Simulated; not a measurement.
Trial structures of LuHf2O2: starts and ends

These are results of DFT PBE, scalar-relativistic, plane waves, PAW, not measurements. Settings: cutoff 420 eV, Γ-centred meshes spaced at most about 0.3 Å⁻¹, and about 0.25 Å⁻¹ or finer for metals (2π included), Gaussian smearing. No spin polarisation in the final relaxations.

Each guess was relaxed in cell and atoms at zero pressure, within the symmetry of its start. These are static total energies at zero pressure. Coordination counts O atoms around Hf and Lu (those within 1.25 times the shortest such distance or 1.15 times the sum of covalent radii; a plus sign parts nearer from farther groups; the shortest distance is added where it is long for a bond).

```tsv
guess	made from	start group	V start (Å³/atom)	end group	V end (Å³/atom)	coordination at the end	gap on mesh (eV)	E over the lowest end (meV/atom)
1	random cell	P6/mmm	18.6	?	?	?	?	?
2	CdN2Cl2 type	Cmmm	21.4	Cmmm	17.5	Lu 2, Hf 4	0	393
3	YbMg2Bi2 type	P-3m1	20.7	P-3m1	18.0	Lu 6 from 4.1 Å, Hf 3+1	0	79
4	random cell	Cmmm	15.5	Cmmm	18.4	Lu 4, Hf 2	0	0
5	BaP2Pd2 type	P4/mmm	16.0	P4/mmm	18.5	Lu 8 from 4.3 Å, Hf 4	0	331
```

Guess 1 as it starts:

```
CELL_PARAMETERS angstrom
4.65906 0.00000 0.00000
-2.32953 4.03486 0.00000
0.00000 0.00000 4.95908
ATOMIC_POSITIONS crystal
Lu 0.00000 0.00000 0.50000
Hf 0.33333 0.66667 0.50000
Hf 0.66667 0.33333 0.50000
O 0.33333 0.66667 0.00000
O 0.66667 0.33333 0.00000
```

Q: Fill in the missing row: what does this guess relax into, and where does it rank?

A: It ends in space group P6/mmm (No. 191), with a = 5.776 Å, c = 3.976 Å, 23.0 Å³/atom and no gap. It lies 0.64 eV/atom over the lowest end, above guess 2 and so the highest of the set. Counting O atoms around Hf and Lu, this end has Lu 12 from 3.9 Å, Hf 2 and the lowest (guess 4) has Lu 4, Hf 2.

```
CELL_PARAMETERS angstrom
5.77644 0.00000 0.00000
-2.88822 5.00254 0.00000
0.00000 0.00000 3.97648
ATOMIC_POSITIONS crystal
Lu 0.00000 0.00000 0.50000
Hf 0.33333 0.66667 0.50000
Hf 0.66667 0.33333 0.50000
O 0.33333 0.66667 0.00000
O 0.66667 0.33333 0.00000
```

Formation energies are uncorrected and refer to the elements' standard structures at the same level (O₂ as a molecule).

Q: Is the lowest end bound against the elements?

A: Yes: its formation energy is −1.81 eV/atom. A negative formation energy is needed for stability but isn't enough: competing phases decide.

Spin–orbit coupling, which can matter for Hf, is left out. In Cmmm at 18.4 Å³/atom, P-3m1, P4/mmm, Cmmm at 17.5 Å³/atom, P6/mmm an odd number of electrons in the primitive cell allows no gap without spin; a larger cell or a magnetic state could open one. A magnetic state wasn't ruled out in cells without spin, among them Cmmm at 18.4 Å³/atom, P-3m1, P6/mmm. Cells relaxed within their symmetry can be saddle points. A lower structure may well exist outside this small set. Some structure types and database cells were kept out of the candidates from the start, so a known form may be missing.

Time and hardware: 5 of the runs behind this (PBE cell relaxation; inputs of 5 atoms) needed 90 s to 6.7 min of wall time each (median 4.1 min), on one thread of Intel Xeon Platinum 8259CL (Skylake/Cascade Lake). Launch command: `dft run input.yaml --threads 1 --pin off --max-ram 2560MiB --backend cpu --events-out ev --progress --plain --runs-dir out`. The hosts were shared with other jobs. The program was a development build.
